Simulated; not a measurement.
The calculation used DFT PBE, scalar-relativistic, plane waves, PAW. Settings: cutoff 420 eV, Γ-centred meshes spaced at most about 0.3 Å⁻¹, and about 0.25 Å⁻¹ or finer for metals (2π included), Gaussian smearing. No spin polarisation.

Each guess is relaxed in cell and atoms at zero pressure, on a coarse mesh first where it starts far from rest and then on a converged one. The steps can't lower the symmetry of the start, but it can rise. Energies are static (0 K, no zero-point motion).

Two unrelaxed guesses for Sc2BP3:

Guess 1.

```yaml
crystal:
  lattice:
    - [3.63717, 0.00000, 0.00000]
    - [0.00000, 3.63717, 0.00000]
    - [0.00000, 0.00000, 8.56059]
  atoms:
    - { symbol: Sc, position: [0.50000, 0.00000, 0.14331] }
    - { symbol: Sc, position: [0.00000, 0.50000, 0.85669] }
    - { symbol: B, position: [0.50000, 0.50000, 0.50000] }
    - { symbol: P, position: [0.00000, 0.00000, 0.29334] }
    - { symbol: P, position: [0.00000, 0.00000, 0.70666] }
    - { symbol: P, position: [0.50000, 0.50000, 0.00000] }
```

Guess 2.

```yaml
crystal:
  lattice:
    - [6.95441, 0.00000, 0.00000]
    - [0.00000, 6.95441, 0.00000]
    - [0.00000, 0.00000, 4.44314]
  atoms:
    - { symbol: Sc, position: [0.82107, 0.17893, 0.00000] }
    - { symbol: Sc, position: [0.17893, 0.82107, 0.00000] }
    - { symbol: Sc, position: [0.32107, 0.32107, 0.50000] }
    - { symbol: Sc, position: [0.67893, 0.67893, 0.50000] }
    - { symbol: B, position: [0.00000, 0.00000, 0.00000] }
    - { symbol: B, position: [0.50000, 0.50000, 0.50000] }
    - { symbol: P, position: [0.00000, 0.50000, 0.25000] }
    - { symbol: P, position: [0.00000, 0.50000, 0.75000] }
    - { symbol: P, position: [0.50000, 0.00000, 0.25000] }
    - { symbol: P, position: [0.50000, 0.00000, 0.75000] }
    - { symbol: P, position: [0.00000, 0.00000, 0.50000] }
    - { symbol: P, position: [0.50000, 0.50000, 0.00000] }
```

Task: Where do they end, and which end is lower?

Result: Guess 2 ends lower, by 0.33 eV/atom. Guess 1: P-4m2 at 18.9 Å³/atom → P-4m2 at 21.5 Å³/atom; Guess 2: P4_2/mnm at 17.9 Å³/atom → P4_2/mnm at 18.0 Å³/atom. The shortest distance is 2.07 Å (P–P) in the end of guess 1 and 2.17 Å (B–P and P–P) in the end of guess 2. The end of guess 1 holds P–P pairs (shortest 2.07 Å); the end of guess 2 holds P–P chains (shortest 2.17 Å). End of guess 1. Conventional cell: a = 3.882 Å, c = 8.549 Å. Around Sc lie 4 P at 2.52–2.54 Å and 2 B at 3.27 Å; B has 8 P at 2.93 Å and 4 Sc at 3.27 Å; P on a site of symmetry 2mm is surrounded by 1 P at 2.07 Å, 2 Sc at 2.52 Å and 4 B at 2.93 Å; 1 more site not described. End of guess 2. Conventional cell: a = 7.052 Å, c = 4.341 Å. Sc has 1 B at 2.37 Å, 5 P at 2.62–2.72 Å and 2 P at 3.21 Å; B has 2 P at 2.17 Å and 2 Sc at 2.37 Å; around P on a site of symmetry -4 lie 2 P at 2.17 Å and 4 Sc at 2.72 Å; 1 more site not described.

Ends held by symmetry can be saddle points. Neither end is the lowest form computed: that has space group Pm (No. 6) and lies 0.47 eV/atom below the better end. Some structure types and database cells were kept out of the candidates from the start, so a known form may be missing.
